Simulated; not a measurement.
All numbers below come from DFT PBE, scalar-relativistic, plane waves, PAW. All cells share a 420 eV cutoff and Γ-centred k meshes spaced at most about 0.3 Å⁻¹ (about 0.25 or finer for metals, 2π included). No spin polarisation.

Temperature and zero-point effects are left out.

Two relaxed structures of Ti₄Bi₂Te:

A.

```
CELL_PARAMETERS angstrom
-5.25160 5.25160 2.73182
5.25160 -5.25160 2.73182
5.25160 5.25160 -2.73182
ATOMIC_POSITIONS crystal
Ti 0.09134 0.21058 0.30192
Ti 0.71058 0.59134 0.30192
Ti 0.78942 0.09134 0.88076
Ti 0.59134 0.28942 0.88076
Ti 0.40866 0.71058 0.11924
Ti 0.21058 0.90866 0.11924
Ti 0.90866 0.78942 0.69808
Ti 0.28942 0.40866 0.69808
Bi 0.13650 0.63650 0.77300
Bi 0.63650 0.86350 0.50000
Bi 0.36350 0.13650 0.50000
Bi 0.86350 0.36350 0.22700
Te 0.25000 0.25000 0.00000
Te 0.75000 0.75000 0.00000
```

B.

```
CELL_PARAMETERS angstrom
5.74623 0.00000 0.00000
-2.87311 4.97638 0.00000
0.00000 0.00000 5.14958
ATOMIC_POSITIONS crystal
Ti 0.50000 0.00000 0.50000
Ti 0.00000 0.50000 0.50000
Ti 0.50000 0.50000 0.50000
Ti 0.00000 0.00000 0.00000
Bi 0.33333 0.66667 0.00000
Bi 0.66667 0.33333 0.00000
Te 0.00000 0.00000 0.50000
```

Question: Which is lower in energy, and by how much?

Answer: B is lower, by 6 meV/atom. A has space group I4/mcm (No. 140), 21.5 Å³/atom and no gap on its mesh; B has space group P6/mmm (No. 191), 21.0 Å³/atom and no gap. A holds Te–Te chains (shortest 2.73 Å); in B the shortest Te–Te distance is 5.15 Å. In A, around Ti lie 2 Te at 2.77 Å, 2 Bi at 2.88–2.96 Å, 1 Ti at 2.94 Å, 2 Bi at 3.20 Å and 6 Ti at 3.26–3.41 Å; Bi has 4 Ti at 2.88–2.96 Å and 4 Ti at 3.20 Å; Te is surrounded by 2 Te at 2.73 Å and 8 Ti at 2.77 Å. In B, Ti on a site of symmetry mmm has 4 Ti at 2.87 Å, 2 Te at 2.87 Å and 4 Bi at 3.06 Å; Bi is surrounded by 6 Ti at 3.06 Å, 3 Ti at 3.32 Å and 3 Bi at 3.32 Å; Te is surrounded by 2 Ti at 2.57 Å and 6 Ti at 2.87 Å; 1 more site not described. Both come from invented guesses. The lowest form computed isn't among them: it has space group I-42d (No. 122), 21.0 Å³/atom and lies 113 meV/atom below the best shown.

For metals, differences of a few meV/atom aren't resolved. These runs have no spin–orbit coupling, which can matter for Bi and Te. Cells relaxed within their symmetry can be saddle points. Some candidate types were left out of the draw beforehand, so a known form may be missing.
